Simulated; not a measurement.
CsH at 0.8 GPa: from Born charge to LO–TO splitting and polaron coupling

These are results of an electronic-structure code, DFT PBE, scalar-relativistic, plane waves, PAW, not measurements. Settings: 420 eV plane-wave cutoff, Γ-centred 6×6×6 mesh, fixed occupations. No spin polarisation. Phonons by linear response, acoustic sum rule imposed.

The cell is fixed (symmetry leaves no force on the atoms) and stands under 0.8 GPa:
Space group Pm-3m (No. 221). a = 3.782 Å, b = 3.782 Å, c = 3.782 Å, α = 90.00°, β = 90.00°, γ = 90.00°
```
atom site symmetry x y z
  Cs    1a m-3m  0.0000  0.0000  0.0000
   H    1b m-3m  0.5000  0.5000  0.5000
```

The cell is the ideal cubic caesium chloride prototype; this isn't the usual structure of the compound. Spin–orbit coupling is left out, which matters for heavy elements. The run warned that the force constants aren't converged on this k mesh, so the frequencies and all that is formed from them are rough.

Linear response gives ν_TO = 335.8 cm⁻¹, Born charges ±1.171 e (positive on Cs) and ε∞ = 3.685. The primitive cell holds 54.113 Å³, and the masses are 132.905 and 1.008 amu.

Task: Find ν_LO and the static dielectric constant.

Result: The long-wave field adds a restoring force: ω_LO² − ω_TO² = Z*²e²/(ε_vac ε∞ μV). In these units ν_LO² − ν_TO² = 4.92064×10⁷ Z*²/(μ V ε∞) cm⁻², with μ = m₁m₂/(m₁ + m₂) = 1.000 amu: 338273 cm⁻². So ν_LO = √(335.8² + 338273) = 671.6 cm⁻¹, and the run gives 671.6. Lyddane–Sachs–Teller then gives ε0 = ε∞ (ν_LO/ν_TO)² = 14.74, against 14.74 in the run (it forms both from the same three quantities, so the match checks the arithmetic only). Between ν_TO and ν_LO the dielectric function is negative and an undamped crystal reflects fully: a reststrahlen band from 14.9 to 29.8 μm.

Task: What do the Clausius–Mossotti polarisability and the Szigeti charge come to?

Result: With the Lorentz local field, α = (3V/4π)(ε∞ − 1)/(ε∞ + 2) = 6.10 Å³ for the pair, and e_S = 3Z*/(ε∞ + 2) = 0.62 e. The Born charge includes the electrons' response to the dipole's own local field, and e_S takes that enhancement out. The Lorentz field assumes point-like polarisable ions, a fair picture at this small ε∞.

Task: How strongly does a slow electron couple to the LO mode?

Result: For one isotropic parabolic band, Fröhlich's constant is α_F = (1/ε∞ − 1/ε0) √(m* Ry/ħω_LO), with Ry = 13.606 eV, ħω_LO = 83.3 meV and m* in free-electron masses: α_F = 0.2035 × 12.78 × √m* = 2.60 √m*. The band mass isn't part of this run; for m* = 0.1, 0.3 and 1 it gives 0.82, 1.42, 2.60. In weak coupling the polaron lies α_F ħω_LO below the band edge (119 meV at m* = 0.3) with a mass m*(1 + α_F/6); past α_F of about 5 or 6 that expansion fails. A semilocal functional's ε∞ tends to be too large, which taken alone lowers α_F.

Cost: 1 run of about 0.42 core-minutes, on Arm Neoverse N1 (shared hosts).